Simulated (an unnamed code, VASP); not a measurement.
Two plane-wave programs on SnS

```xyz
2
Lattice="2.2386 -2.7032 0.0000 2.2386 2.7032 0.0000 0.0000 0.0000 3.5400" Properties=species:S:1:pos:R:3 pbc="T T T"
Sn    0.0000    0.0000    0.0000
S     2.2386    0.0000    1.7700
```

Change from the starting cell: volume scaled by 0.94.

Alike in both runs: task single point; functional PBE; k mesh 8 × 8 × 7; occupations fermi-dirac, width 0.05 eV; no spin polarisation.

```csv
,VASP,unnamed code
version,VASP 6.6.1,unnamed code
potentials or method,"VASP PAW PBE potentials, release 64 (Sn_d, S)",unnamed-code PAW
plane-wave cutoff (eV),520,420
valence electrons in the cell,20,20
```

VASP gave:

| Quantity | Value |
| --- | --- |
| gap on the k mesh at the Fermi level (eV) | none |
| pressure (GPa) | 4.0 |
| largest component of the traceless stress (GPa) | 1.40 |

What did the unnamed code give for the same quantities?

gap on the k mesh at the Fermi level (eV): none; pressure (GPa): 4.0; largest component of the traceless stress (GPa): 1.39.

A gap of «none» marks a metal or a gap that the smearing closes.

How long it took:

|  | VASP | unnamed code |
| --- | --- | --- |
| wall time | not given | 1.7 s |
| run on | 1 core | 1 thread |
| processor | Intel Xeon Platinum 8488C (Sapphire Rapids) | Intel Xeon at 2.3 GHz |
| launch command | `mpirun -np 1 vasp_std > vasp.out` | `dft run input.yaml --threads 1 --pin off --max-ram 3584MiB --backend cpu --events-out ev --progress --plain --runs-dir out` |

Each time is that of a single run on a shared host, so it is rough. A run may also have computed things that aren't shown. The unnamed code was a development build.
